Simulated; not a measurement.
# InAs with Sb replacing As — gradients around a point defect

Defect: Sb replacing As, neutral cell, 54 atoms; a supercell of InAs (zinc blende type, F-43m) built from an entry of the Crystallography Open Database (COD), with the ions relaxed around the defect (PBE).

Space group F-43m (No. 216); a = 18.1080 Å.

| site | Wyckoff | site symmetry | x | y | z |
| --- | --- | --- | --- | --- | --- |
| In1 | 16e | .3m | 0.4126 | 0.0874 | 0.4126 |
| In3 | 24g | 2.mm | 0.7500 | 0.0834 | 0.7500 |
| In5 | 48h | ..m | 0.7503 | 0.9168 | 0.5832 |
| In14 | 4d | -43m | 0.7500 | 0.7500 | 0.7500 |
| In18 | 16e | .3m | 0.0835 | 0.5835 | 0.9165 |
| Sb | 4a | -43m | 0.5000 | 0.0000 | 0.5000 |
| As29 | 48h | ..m | 0.6676 | 0.9995 | 0.6676 |
| As32 | 16e | .3m | 0.8333 | 0.8333 | 0.6667 |
| As36 | 16e | .3m | 0.1668 | 0.6668 | 0.8332 |
| As42 | 24f | 2.mm | 0.0000 | 0.6665 | 0.0000 |

One atom of each set is listed; the run and its k-mesh use a cell of 54 atoms with edges of 12.80, 12.80, 12.80 Å.

All values are calculated (DFT, r2SCAN, plane waves and PAW, scalar-relativistic, 500 eV cutoff, Γ-centred 2×2×2 k-points, Fermi–Dirac smearing 0.01 eV), not measured.

Conventions: |V_zz| ≥ |V_yy| ≥ |V_xx|, η = (V_xx − V_yy)/V_zz, C_Q = eQV_zz/h.

Moments used: Q(121Sb) = -543.0 mb; Q(115In) = 772.0 mb; Q(75As) = 311.0 mb.

(1) What gradients do the nuclei at and around the defect feel?

## Answers

(1) The run is not spin-polarised.

```json
{"site": "Sb", "atoms alike": "1", "distance (Å)": "0.00", "V_zz (10²¹ V/m²)": "0.00", "η": "–", "C_Q (MHz)": "0"}
{"site": "In1", "atoms alike": "4", "distance (Å)": "2.74", "V_zz (10²¹ V/m²)": "0.096", "η": "0.00", "C_Q (MHz)": "1.80"}
{"site": "As29", "atoms alike": "12", "distance (Å)": "4.29", "V_zz (10²¹ V/m²)": "-1.66", "η": "0.27", "C_Q (MHz)": "-12.4"}
{"site": "In5", "atoms alike": "12", "distance (Å)": "5.01", "V_zz (10²¹ V/m²)": "-0.24", "η": "0.96", "C_Q (MHz)": "-4.46"}
{"site": "As42", "atoms alike": "6", "distance (Å)": "6.04", "V_zz (10²¹ V/m²)": "-0.015", "η": "0.34", "C_Q (MHz)": "-0.110"}
{"site": "In3", "atoms alike": "6", "distance (Å)": "6.58", "V_zz (10²¹ V/m²)": "0.93", "η": "0.20", "C_Q (MHz)": "17.3"}
{"site": "As32", "atoms alike": "4", "distance (Å)": "7.39", "V_zz (10²¹ V/m²)": "0.14", "η": "0.00", "C_Q (MHz)": "1.07"}
{"site": "As36", "atoms alike": "4", "distance (Å)": "7.39", "V_zz (10²¹ V/m²)": "0.30", "η": "0.00", "C_Q (MHz)": "2.23"}
{"site": "In18", "atoms alike": "4", "distance (Å)": "7.84", "V_zz (10²¹ V/m²)": "-0.21", "η": "0.00", "C_Q (MHz)": "-3.97"}
{"site": "In14", "atoms alike": "1", "distance (Å)": "7.84", "V_zz (10²¹ V/m²)": "0.00", "η": "–", "C_Q (MHz)": "0"}
```

In the pure host every site is cubic and has no gradient, so all of these come from the defect and its images; values under about 0.05 can also be noise of the relaxation.

The impurity has 4 In at 2.74 Å.

The defect repeats with the cell of 54 atoms, so it feels its images. In3, As32, As36, In18 and In14 lie about as near to a second image as to the first, so V_zz and η there (zeros too) aren't those beside a lone defect. The relaxation keeps the site symmetry -43m of the start, so the impurity can't leave its site; a start off the site could end lower. Without spin–orbit coupling (the program notes it for In and Sb) the gradients can shift by some per cent, and by up to a factor of two as the program warns. With a gap of 0.3 eV on this mesh, small gradients can still move by 0.1 × 10²¹ V/m² or more as the k-mesh gets denser. Where η is near 1 the sign of V_zz means little.

Run time: the run behind this (54 atoms in its input) took 93 s of wall time on 4 threads of AMD EPYC 9R14 (Zen 4), with a peak memory of 7.5 GiB. Command: `dft run input.yaml --threads 4 --pin off --max-ram 10240MiB --backend cpu --events-out ev --progress --plain --runs-dir out`. The machine was shared with other jobs. The program was a development build.
